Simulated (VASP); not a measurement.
# HfC3 (I4/mmm) in VASP: notebook

Runs on HfC3. Level: PBE. Tasks: single point.

All numbers are computed with VASP 6.6.1; they aren't measurements. Logs are shortened: lines on timing, memory, paths and dates and some standing lists are left out, and cuts for length are marked.

## (1) The cell of the first run

The structure is tetragonal, space group I4/mmm (No. 139). The conventional cell has a = 3.151 Å, b = 3.151 Å, c = 7.892 Å, α = 90.00°, β = 90.00°, γ = 90.00°. Hf (site symmetry 4/mmm) is surrounded by 12 C at 2.23 to 2.52 Å. Around C (site symmetry -4m2) lie 8 C at 2.23 to 2.52 Å and 4 Hf at 2.52 Å. Around C (site symmetry 4/mmm) lie 4 Hf at 2.23 Å and 8 C at 2.52 Å.

The cell was built by a generator and needn't be a form met in nature.

## (2) Single point, PBE (species swapped into the CdHg3 type (I4/mmm, No. 139))

INCAR

```
SYSTEM = HfC3
PREC = Accurate
ENCUT = 520
EDIFF = 1E-7
ISMEAR = 0
SIGMA = 0.1
LREAL = .False.
LASPH = .True.
NELM = 100
ALGO = Fast
ISIF = 2
LWAVE = .False.
LCHARG = .False.
GGA = PE
NBANDS = 19
```

KPOINTS

```
Automatic mesh
0
Gamma
  20 20 20
  0 0 0
```

POSCAR

```
HfC3
1.0
   -1.5753913837      1.5753913837      3.9461859754
    1.5753913837     -1.5753913837      3.9461859754
    1.5753913837      1.5753913837     -3.9461859754
Hf C
1 3
Direct
    0.0000000000      0.0000000000      0.0000000000
    0.7500000000      0.2500000000      0.5000000000
    0.2500000000      0.7500000000      0.5000000000
    0.5000000000      0.5000000000      0.0000000000
```

Potentials or basis: VASP PAW PBE potentials, release 64 (Hf_pv, C).

Run with:

```console
$ cat potpaw_PBE.64/Hf_pv/POTCAR potpaw_PBE.64/C/POTCAR > POTCAR
$ mpirun -np 1 vasp_std > vasp.out
```

OUTCAR:

```text
SYSTEM = HfC3
   PREC = Accurate
   ENCUT = 520
   EDIFF = 1E-7
   ISMEAR = 0
   LREAL = .False.
   LASPH = .True.
   NELM = 100
   ISIF = 2
   GGA = PE

 ion  position               nearest neighbor table
   1  0.000  0.000  0.000-   4 2.23   4 2.23   4 2.23   4 2.23   3 2.52   2 2.52   3 2.52   3 2.52
                             2 2.52   2 2.52   3 2.52   2 2.52
   2  0.750  0.250  0.500-   1 2.52   1 2.52   1 2.52   1 2.52
   3  0.250  0.750  0.500-   1 2.52   1 2.52   1 2.52   1 2.52
   4  0.500  0.500  0.000-   1 2.23   1 2.23   1 2.23   1 2.23

  LATTYP: Found a body centered tetragonal cell.
 ALAT       =     3.1507827674
 C/A-ratio  =     2.5048924453

  Lattice vectors:

 A1 = (  -1.5753913837,   1.5753913837,   3.9461859754)
 A2 = (   1.5753913837,  -1.5753913837,   3.9461859754)
 A3 = (   1.5753913837,   1.5753913837,  -3.9461859754)

Analysis of symmetry for initial positions (statically):
=====================================================================
 Subroutine PRICEL returns:
 Original cell was already a primitive cell.

 Routine SETGRP: Setting up the symmetry group for a
 body centered tetragonal supercell.

 Subroutine GETGRP returns: Found 16 space group operations
 (whereof 16 operations were pure point group operations)
 out of a pool of 16 trial point group operations.

The static configuration has the point symmetry D_4h.

Analysis of symmetry for dynamics (positions and initial velocities):
=====================================================================
 Subroutine PRICEL returns:
 Original cell was already a primitive cell.

 Routine SETGRP: Setting up the symmetry group for a
 body centered tetragonal supercell.

 Subroutine GETGRP returns: Found 16 space group operations
 (whereof 16 operations were pure point group operations)
 out of a pool of 16 trial point group operations.

The dynamic configuration has the point symmetry D_4h.

 Subroutine INISYM returns: Found 16 space group operations
 (whereof 16 operations are pure point group operations),
 and found     1 'primitive' translations

----------------------------------------------------------------------------------------

                                     Primitive cell

  volume of cell :      39.1755

  direct lattice vectors                    reciprocal lattice vectors
    -1.575391384  1.575391384  3.946185975     0.000000000  0.317381449  0.126704621
     1.575391384 -1.575391384  3.946185975     0.317381449  0.000000000  0.126704621
     1.575391384  1.575391384 -3.946185975     0.317381449  0.317381449  0.000000000

  length of vectors
     4.531677369  4.531677369  4.531677369     0.341738270  0.341738270  0.448845150

  position of ions in fractional coordinates (direct lattice)
     0.000000000  0.000000000  0.000000000
     0.750000000  0.250000000  0.500000000
     0.250000000  0.750000000  0.500000000
     0.500000000  0.500000000  0.000000000

  ion indices of the primitive-cell ions
   primitive index   ion index
                 1           1
                 2           2
                 3           3
                 4           4

----------------------------------------------------------------------------------------

 KPOINTS: Automatic mesh

Automatic generation of k-mesh.
 Grid dimensions read from file:
 generate k-points for:   20   20   20

 Generating k-lattice:

  Cartesian coordinates                     Fractional coordinates (reciprocal lattice)
     0.000000000  0.015869072  0.006335231     0.050000000  0.000000000  0.000000000
     0.015869072  0.000000000  0.006335231     0.000000000  0.050000000  0.000000000
     0.015869072  0.015869072  0.000000000     0.000000000  0.000000000  0.050000000

  Length of vectors
     0.017086914  0.017086914  0.022442257

  Shift w.r.t. Gamma in fractional coordinates (k-lattice)
     0.000000000  0.000000000  0.000000000

 Subroutine IBZKPT returns following result:
 ===========================================

 Found    641 irreducible k-points:

 Following reciprocal coordinates:
            Coordinates               Weight
  0.000000  0.000000  0.000000      1.000000
  0.050000 -0.000000  0.000000      8.000000
  0.100000 -0.000000  0.000000      8.000000
  0.150000  0.000000  0.000000      8.000000
  0.200000 -0.000000  0.000000      8.000000
  0.250000  0.000000  0.000000      8.000000
[... 16 lines left out ...]
 -0.400000  0.050000 -0.000000     16.000000
 -0.350000  0.050000 -0.000000     16.000000
 [... further k-points ...]
   k-points           NKPTS =    641   k-points in BZ     NKDIM =    641   number of bands    NBANDS=     19
   number of dos      NEDOS =    301   number of ions     NIONS =      4
   total plane-waves  NPLWV =  46656
   dimension x,y,z NGX =    36 NGY =   36 NGZ =   36
   dimension x,y,z NGXF=    72 NGYF=   72 NGZF=   72
   ions per type =               1   3
   NGX,Y,Z   is equivalent  to a cutoff of  13.21, 13.21, 13.21 a.u.
   NGXF,Y,Z  is equivalent  to a cutoff of  26.41, 26.41, 26.41 a.u.
 SYSTEM =  HfC3
   PREC   = accura    normal or accurate (medium, high low for compatibility)
   ISTART =      0    job   : 0-new  1-cont  2-samecut
   ICHARG =      2    charge: 1-file 2-atom 10-const
   ISPIN  =      1    spin polarized calculation?
   LNONCOLLINEAR =      F non collinear calculations
   LSORBIT =      F    spin-orbit coupling
   LASPH  =      T    aspherical Exc in radial PAW
   ENCUT  =  520.0 eV  38.22 Ry    6.18 a.u.   8.43  8.43  8.43*2*pi/ulx,y,z
   NELM   =    100;   NELMIN=  2; NELMDL= -5     # of ELM steps
   EDIFF  = 0.1E-06   stopping-criterion for ELM
   LREAL  =      F    real-space projection
   EDIFFG = 0.1E-05   stopping-criterion for IOM
   NSW    =      0    number of steps for IOM
   IBRION =     -1    ionic relax: 0-MD 1-quasi-New 2-CG
   NFREE  =      0    steps in history (QN), initial steepest desc. (CG)
   ISIF   =      2    stress and relaxation
   ISYM   =      2    0-nonsym 1-usesym 2-fastsym
   POTIM  = 0.5000    time-step for ionic-motion
   TEBEG  =    0.0;   TEEND  =   0.0 temperature during run
   PSTRESS=    0.0 pullay stress
   NELECT =      22.0000    total number of electrons
   NUPDOWN=      -1.0000    fix difference up-down
   EMIN   =  10.00;   EMAX   =-10.00  energy-range for DOS
   EFERMI =   0.00;   METHOD = LEGACY
   ISMEAR =     0;   SIGMA  =   0.10  broadening in eV -4-tet -1-fermi 0-gaus
   EFERMI_NEDOS =   21; number of points for ismear=-14 and -15
   IALGO  =     68    algorithm
   IMIX   =      4    mixing-type and parameters
     AMIX     =   0.40;   BMIX     =  1.00
     AMIX_MAG =   1.60;   BMIX_MAG =  1.00
  volume/ion in A,a.u.               =       9.79        66.09
  Fermi-wavevector in a.u.,A,eV,Ry     =   1.350654  2.552367 24.820663  1.824267
  Thomas-Fermi vector in A             =   2.478141
   LORBIT       =      0    0 simple, 1 ext, 2 COOP (PROOUT), +10 PAW based schemes
   GGA     = PE    functional components
   LHFCALC =     F    Hartree Fock is set to
   AEXX    =    0.0000 exact exchange contribution
   IVDW    =     0    specifies the selected vdW correction
   LEPSILON=     F    determine dielectric tensor
   LRPA    =     F    only Hartree local field effects (RPA)
 non-spin polarized calculation
 RMM-DIIS sequential band-by-band and
 Gauss-broadening in eV      SIGMA  =   0.10
  energy-cutoff  :      520.00
  volume of cell :       39.18
 maximum number of plane-waves:      1073
 NGX is ok and might be reduce to    36
   NGX = 17   NGY = 17   NGZ = 17

 number of electron      22.0000000 magnetization

 Free energy of the ion-electron system (eV)
  ---------------------------------------------------
  ext. energy  EPLUGINS =         0.00000000
  ---------------------------------------------------
  free energy    TOTEN  =       -30.58631701 eV

  energy without entropy =      -30.57820233  energy(sigma->0) =      -30.58225967

 E-fermi :   6.5141     XC(G=0): -12.5152

 val. band max:        6.5140584438   @ k =  -0.3000  -0.3000   0.2500
 cond. band min:       6.5175897227   @ k =  -0.4000   0.4500   0.4000
 fundamental gap:      0.0035312790
 Fermi energy:         6.5141397276

 k-point     1 :       0.0000    0.0000    0.0000
  band No.  band energies     occupation
      1     -23.4428      2.00000
      2     -23.1344      2.00000
      3     -23.1344      2.00000
      4      -8.6169      2.00000
      5      -2.9249      2.00000
      6       1.3613      2.00000
[... 11 lines left out ...]
     18      12.9107      0.00000
     19      13.1451      0.00000

 k-point     2 :       0.0500   -0.0000    0.0000
  band No.  band energies     occupation
      1     -23.4417      2.00000
      2     -23.1499      2.00000
      3     -23.1326      2.00000
      4      -8.5697      2.00000
      5      -2.9074      2.00000
      6       1.2605      2.00000
[... 11 lines left out ...]
     18      13.0166      0.00000
     19      13.1130      0.00000

 k-point     3 :       0.1000   -0.0000    0.0000
  band No.  band energies     occupation
      1     -23.4385      2.00000
      2     -23.1946      2.00000
      3     -23.1271      2.00000
      4      -8.4297      2.00000
      5      -2.8572      2.00000
      6       0.6451      2.00000
[... 11 lines left out ...]
     18      13.0576      0.00000
     19      13.1731      0.00000

 k-point     4 :       0.1500    0.0000    0.0000
  band No.  band energies     occupation
      1     -23.4336      2.00000
      2     -23.2634      2.00000
      3     -23.1187      2.00000
      4      -8.2019      2.00000
      5      -2.7818      2.00000
      6      -0.0710      2.00000
[... 407 lines left out ...]
     18      13.3707      0.00000
     19      15.0474      0.00000

 k-point    23 :      -0.4000    0.0500   -0.0000
  band No.  band energies     occupation
      1     -23.6742      2.00000
      2     -23.3976      2.00000
      3     -23.0793      2.00000
      4      -6.0887      2.00000
      5      -3.6858      2.00000
      6      -1.5877      2.00000
[... 11 lines left out ...]
     18      13.3257      0.00000
     19      14.7154      0.00000

 k-point    24 :      -0.3500    0.0500   -0.0000
  band No.  band energies     occupation
      1     -23.6111      2.00000
      2     -23.4023      2.00000
      3     -23.0880      2.00000
      4      -6.6128      2.00000
      5      -3.1264      2.00000
      6      -1.6988      2.00000
[... 11 lines left out ...]
     18      13.2817      0.00000
     19      14.3658      0.00000

 [... further k-points ...]
[... 5 lines left out ...]
  --------------------------------------------------------------------------------------
  -------------------------------------------------------------------------------------
  Total       -0.1235656     -0.1235656     -0.2068868      0.0000000     -0.0000000      0.0000000
  in kB       -5.0535155     -5.0535155     -8.4611419      0.0000000     -0.0000000      0.0000000
  external PRESSURE =      -6.1893910 kB  Pullay stress =       0.0000000 kB

 VOLUME and BASIS-vectors are now :
 -----------------------------------------------------------------------------
  energy-cutoff  :      520.00
  volume of cell :       39.18
      direct lattice vectors                 reciprocal lattice vectors
    -1.575391384  1.575391384  3.946185975     0.000000000  0.317381449  0.126704621
     1.575391384 -1.575391384  3.946185975     0.317381449  0.000000000  0.126704621
     1.575391384  1.575391384 -3.946185975     0.317381449  0.317381449  0.000000000

 POSITION                                       TOTAL-FORCE (eV/Angst)
 -----------------------------------------------------------------------------------
      0.00000      0.00000      0.00000         0.000000     -0.000000      0.000000
     -0.00000      1.57539      1.97309        -0.000000      0.000000      0.000000
      1.57539     -0.00000      1.97309        -0.000000     -0.000000     -0.000000
      0.00000      0.00000      3.94619         0.000000     -0.000000      0.000000
 -----------------------------------------------------------------------------------
    total drift:                               -0.000000      0.000000      0.000000

  FREE ENERGIE OF THE ION-ELECTRON SYSTEM (eV)
  ---------------------------------------------------
  free  energy   TOTEN  =       -30.5863170075 eV

  energy  without entropy=      -30.5782023285  energy(sigma->0) =      -30.58225967
```

Wall time 5.7 min (1 thread of Intel Xeon 6975P-C (Granite Rapids), shared host); peak memory 0.56 GiB.

What came out:

- Free energy: -30.5863 eV
- Pressure: -0.6 GPa
- Band gap on the k mesh: none (metal or under the smearing width)

Spin-orbit coupling is left out, which matters for the levels of Hf.

## (3) Single point, PBE (species swapped into the CdHg3 type (I4/mmm, No. 139))

INCAR

```
PREC = Accurate
ENCUT = 520
EDIFF = 1E-6
ISMEAR = 0
SIGMA = 0.1
LREAL = F
LASPH = T
NELM = 100
ALGO = Normal
ISIF = 2
LWAVE = F
LCHARG = F
GGA = PE
NBANDS = 19
```

KPOINTS

```
regular mesh
0
Gamma
  6 6 6
```

POSCAR

```
HfC3
1.0
   -1.7719384700      1.7719384700      4.4051862000
    1.7719384700     -1.7719384700      4.4051862000
    1.7719384700      1.7719384700     -4.4051862000
Hf C
1 3
Direct
    0.0000000000      0.0000000000      0.0000000000
    0.7500000000      0.2500000000      0.5000000000
    0.2500000000      0.7500000000      0.5000000000
    0.5000000000      0.5000000000      0.0000000000
```

Potentials or basis: VASP PAW PBE potentials, release 64 (Hf_pv, C).

Run with:

```console
$ cat potpaw_PBE.64/Hf_pv/POTCAR potpaw_PBE.64/C/POTCAR > POTCAR
$ mpirun -np 1 vasp_std > vasp.out
```

It took 21 s on 1 thread of Intel Xeon 6975P-C (Granite Rapids), shared host; peak memory 0.24 GiB.

The run converged. Its results:

```yaml
Free_energy: -28.0766 eV
Pressure: -35.9 GPa
Band_gap_on_the_k_mesh: none (metal or under the smearing width)
```

Stress tensor (GPa, compression positive):
```
-39.04   0.00   0.00
  0.00 -39.04   0.00
  0.00   0.00 -29.56
```

Levels at points of the mesh, in eV from the Fermi level:
```csv
k point,band 7,band 8,band 9,band 10,band 11,band 12,band 13,band 14,band 15,band 16
"(0.00, 0.00, 0.00)",-3.56,-2.10,-2.10,-1.61,-0.05,-0.05,2.69,3.22,3.81,3.81
"(0.50, 0.00, 0.00)",-4.64,-2.42,-1.56,-0.37,-0.09,0.24,0.57,1.05,2.69,4.34
"(0.50, 0.50, 0.00)",-3.92,-3.73,-2.93,-2.04,-0.83,1.08,2.22,3.33,4.13,4.15
"(0.50, 0.50, 0.50)",-1.99,-1.99,-1.95,0.84,0.85,0.85,0.90,1.25,2.27,2.27
```

Caveat: the k mesh is coarse (spacing up to 0.42 Å⁻¹), so the values aren't converged; the pressure on the cell as given is tens of GPa.
